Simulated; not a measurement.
Computed with DFT PBE, scalar-relativistic, plane waves, PAW. Settings: cutoff 420 eV, Γ-centred meshes spaced at most about 0.3 Å⁻¹, and about 0.25 Å⁻¹ or finer for metals (2π included), Gaussian smearing. No spin polarisation.

All energies are static (0 K, no zero-point motion).

Two relaxed structures of YbCu₂Te₄:

A.

```xyz
7
Lattice="-2.9396 2.9396 6.1505 2.9396 -2.9396 6.1505 2.9396 2.9396 -6.1505" Properties=species:S:1:pos:R:3 pbc="T T T"
Yb    0.0000    0.0000    6.1505
Cu    0.0000    2.9396    3.0752
Cu    2.9396    0.0000    3.0752
Te    1.0963    1.0963   -1.6923
Te    1.8433   -1.8433    7.8428
Te    1.8433    1.8433    4.4582
Te   -1.8433    1.8433    7.8428
```

B.

```xyz
7
Lattice="7.8359 0.0000 0.0000 0.0000 3.2743 4.3838 0.0000 -3.2743 4.3838" Properties=species:S:1:pos:R:3 pbc="T T T"
Yb    0.0000    0.0000    4.5576
Cu    3.9180    0.0000    2.0623
Cu    0.0000    0.0000    1.5898
Te    1.8985    1.6343    2.2561
Te    5.9375   -1.6343    2.2561
Te    1.8985   -1.6343    2.2561
Te    5.9375    1.6343    2.2561
```

**Question.** Which form is favoured at zero pressure, and by what margin per atom?

**Answer.** B is lower, by 73 meV/atom. A has space group I-42m (No. 121), 30.4 Å³/atom and no gap on its mesh; B has space group Amm2 (No. 38), 32.1 Å³/atom and no gap. Counting Te atoms around Cu and Yb (those within 1.25 times the shortest such distance or 1.15 times the sum of covalent radii), A has Yb 4, Cu 4 and B has Yb 8, Cu 4. The lower one is the more open, so pressure narrows the difference. Both come from invented guesses. The lowest form computed isn't among them: it has space group Cmmm (No. 65), 30.9 Å³/atom and lies 22 meV/atom below the best shown.

Spin–orbit coupling, which can matter for Te, is left out. In such compounds of Cu and Yb a zero gap at this level may well be an artefact, since no Hubbard U is applied. Cells relaxed within their symmetry can be saddle points. Some candidate types were left out of the draw beforehand, so a known form may be missing.
